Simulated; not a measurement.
All numbers below come from an electronic-structure code, DFT PBE, scalar-relativistic, plane waves, PAW. Cutoff 420 eV, Γ-centred meshes of about 0.25 Å⁻¹ or finer for metals and 0.3 Å⁻¹ for insulators (2π included), Gaussian smearing. Collinear spin where magnetic atoms keep a moment.

Temperature and zero-point effects are left out.

Two relaxed structures of Y2CrAs4:

A. (ferromagnetic moments up to 2.5 μB) Space group Cmmm (No. 65), orthorhombic, a = 7.924 Å, b = 11.320 Å, c = 4.189 Å. Y has 6 As at 2.88–2.91 Å; around Cr lie 4 As at 2.48 Å and 2 As at 2.74 Å; As on a site of symmetry 2mm has 2 Cr at 2.48 Å, 1 As at 2.64 Å and 2 Y at 2.91 Å; As on a site of symmetry m2m has 1 Cr at 2.74 Å and 4 Y at 2.88 Å.

B. (ferromagnetic moments up to 3.1 μB) Space group R-3m (No. 166), trigonal, a = 4.277 Å, c = 28.115 Å. Around Y lie 6 As at 2.95–3.05 Å and 3 As at 3.28 Å; Cr is surrounded by 6 As at 2.70 Å; As on its first site is surrounded by 3 Cr at 2.70 Å, 3 Y at 2.95 Å and 3 As at 3.30 Å; As on its second site is surrounded by 3 As at 2.50 Å, 3 Y at 3.05 Å and 3 Y at 3.28 Å.

Question: Which is lower in energy, and by how much?

Answer: A is lower, by 19 meV/atom. A has space group Cmmm (No. 65), 26.8 Å³/atom and no gap on its mesh; B has space group R-3m (No. 166), 21.2 Å³/atom and no gap. Counting As atoms around Cr and Y (those within 1.25 times the shortest such distance or 1.15 times the sum of covalent radii; a plus sign parts nearer from farther groups), A has Y 6, Cr 4+2 and B has Y 9, Cr 6. B holds As–As nets (shortest 2.50 Å); in A the shortest As–As distance is 2.64 Å, near bonding range too. The lower one is the more open, so pressure narrows the difference. Both come from trial cells of a structure search.

For metals, differences of a few meV/atom aren't resolved. The magnetic state reached may not be the lowest. Cells relaxed within their symmetry can be saddle points. Some types were kept out of the candidates beforehand, so the set may lack a known form.

Time and hardware: of two of the runs behind this (PBE cell relaxation; inputs of 7 atoms), the shorter needed 5.7 min of wall time and the longer 14 min, on one thread of Intel Xeon Platinum 8488C (Sapphire Rapids). Launch command: `dft run input.yaml --threads 1 --pin off --max-ram 2560MiB --backend cpu --events-out ev --progress --plain --runs-dir out`. The hosts were shared, and the program was a development build.
